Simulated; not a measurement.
# Energy ranking of Zr2BW5 structures

Level of theory: DFT PBE, scalar-relativistic, plane waves, PAW. Settings: cutoff 420 eV, Γ-centred meshes spaced at most about 0.3 Å⁻¹, and about 0.25 Å⁻¹ or finer for metals (2π included), Gaussian smearing. No spin polarisation.

Energies over the elements count from the elements' standard structures at the same level, with no fitted energy shifts.

Temperature and zero-point effects are left out. The comparison covers the computed candidates alone. Spin–orbit coupling, which can matter for W, is left out.

Invented guesses were relaxed alike, and ends that match in structure were merged. ΔE counts from the first row. Coordination counts W or Zr atoms around B (for each partner element, those within 1.25 times its shortest distance or 1.15 times the sum of covalent radii, where it is the nearest in units of that sum or under 1.3). The ends were matched against large subsets of the Crystallography Open Database and the Materials Project, so a missing match doesn't prove that a structure is unreported.

```json
{"#": "1", "reached from": "a cell proposed by chemical analogy", "type and space group": "I4/mmm (No. 139)", "atoms": "8", "Å³/atom": "16.6", "coordination": "B 6", "ΔE (meV/atom)": "0", "gap on mesh (eV)": "0.00", "in databases": "no match"}
{"#": "2", "reached from": "a cell proposed by chemical analogy", "type and space group": "P-3m1 (No. 164)", "atoms": "8", "Å³/atom": "16.9", "coordination": "B 6", "ΔE (meV/atom)": "425", "gap on mesh (eV)": "0.00", "in databases": "no match"}
{"#": "3", "reached from": "a cell proposed by chemical analogy", "type and space group": "I4/mcm (No. 140)", "atoms": "16", "Å³/atom": "17.1", "coordination": "B 8", "ΔE (meV/atom)": "456", "gap on mesh (eV)": "0.00", "in databases": "no match"}
```

The lowest: Space group I4/mmm (No. 139), tetragonal, a = 3.163 Å, c = 26.626 Å. Zr is surrounded by 1 B at 2.44 Å, 4 W at 2.92 Å, 4 Zr at 3.16 Å and 5 W at 3.31–3.38 Å; B is surrounded by 4 W at 2.24 Å and 2 Zr at 2.44 Å; W on a site of symmetry 4mm is surrounded by 4 W at 2.70 Å, 4 Zr at 2.92 Å and 5 W at 3.16–3.19 Å; around W on a second site of symmetry 4mm lie 8 W at 2.70–2.79 Å, 5 W at 3.16–3.19 Å and 1 Zr at 3.38 Å; W on a site of symmetry 4/mmm is surrounded by 4 B at 2.24 Å, 4 W at 3.16 Å and 8 Zr at 3.31 Å. Its energy over the elements is −0.04 eV/atom. Whether it is stable depends on the other phases of the system, which aren't compared here. An observed structure of this formula, if there is one, may be missing.

```cif
data_structure
_symmetry_space_group_name_H-M 'I4/mmm'
_symmetry_Int_Tables_number 139
_cell_length_a 3.1630
_cell_length_b 3.1630
_cell_length_c 26.6261
_cell_angle_alpha 90.000
_cell_angle_beta 90.000
_cell_angle_gamma 90.000
_cell_volume 266.38
loop_
_atom_site_label
_atom_site_type_symbol
_atom_site_symmetry_multiplicity
_atom_site_Wyckoff_symbol
_atom_site_fract_x
_atom_site_fract_y
_atom_site_fract_z
_atom_site_occupancy
Zr1 Zr 4 e 0.00000 0.00000 0.40852 1
B1 B 2 b 0.50000 0.50000 0.00000 1
W1 W 4 e 0.50000 0.50000 0.33825 1
W2 W 4 e 0.00000 0.00000 0.28148 1
W3 W 2 a 0.00000 0.00000 0.00000 1
```

The second: Space group P-3m1 (No. 164), trigonal, a = 3.148 Å, c = 15.728 Å. Zr is surrounded by 3 B at 2.35 Å, 3 W at 2.99 Å, 6 Zr at 3.15 Å and 3 Zr at 3.49 Å; B is surrounded by 6 Zr at 2.35 Å; W on a site of symmetry 3m is surrounded by 6 W at 2.66–2.75 Å and 6 W at 3.15 Å; W on a site of symmetry -3m is surrounded by 6 W at 2.75 Å and 6 W at 3.15 Å; 1 more site not described. Counting W or Zr atoms around B, the first and the second both have B 6. Cells relaxed within their symmetry can be saddle points. Some structure types and database cells were kept out of the candidates from the start, so a known form may be missing.
